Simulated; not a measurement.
# Formation energy of LaBi (zincblende structure)

Computed with an electronic-structure code (plane waves, PAW, 500 eV cutoff): r²SCAN, scalar-relativistic, no spin polarisation, 6×6×6 k-mesh, Gaussian smearing of 0.05 eV. The datasets are the program's generated set soft_2.

This is a trial structure: such lanthanide and actinide compounds mostly take the rock-salt structure.

The structure is cubic, space group F-43m (No. 216). The conventional cell has a = 7.388 Å, b = 7.388 Å, c = 7.388 Å, α = 90.00°, β = 90.00°, γ = 90.00°. La (site symmetry -43m) is surrounded by 4 Bi at 3.20 Å. Bi (site symmetry -43m) is surrounded by 4 La at 3.20 Å. (Shells end 15 % past the nearest neighbour.)

The elements were computed in their standard states with the same datasets, cutoff and functional. Total energies depend on the potentials used, so only differences within one code and one set of settings carry meaning.

Energy of the relaxed cell (2 atoms, smearing extrapolated to zero): -18677.248 eV. Elements, in eV/atom: La -6264.678, Bi -12411.057.

Task: What is the formation energy?

Result: [-18677.248 − (1 × -6264.678 + 1 × -12411.057)] / 2 = -0.76 eV/atom, or -73 kJ per mole of atoms.

The value is for 0 K, without zero-point energy. A negative value shows stability against the elements alone, not against other compounds or structures.

Bader charges against formal ones: La +1.57 (+3), Bi −1.57 (−3). The cations give up 52 % of the formal charge; Bader charges stay under formal ones because the anions' density reaches into the cations' basins, the more so the higher the formal charge and the softer the anion.

Formal charges La³⁺, Bi³⁻ balance and leave closed shells on every ion, so a band insulator is expected, and the gap is 1.48 eV.

Semilocal functionals underestimate band gaps, commonly by a third or more. Scalar-relativistic only: spin–orbit splittings of the heavy atoms' levels are missing.

Run time: the r2SCAN single point behind this (2 atoms in its input) took 26 s on 2 threads of Arm Neoverse V1, with a peak memory of 0.59 GiB. Command: `dft run input.yaml --threads 2 --pin off --max-ram 2662MiB --backend cpu --events-out ev --progress --plain --runs-dir out`. The host was shared, and the program was a development build.
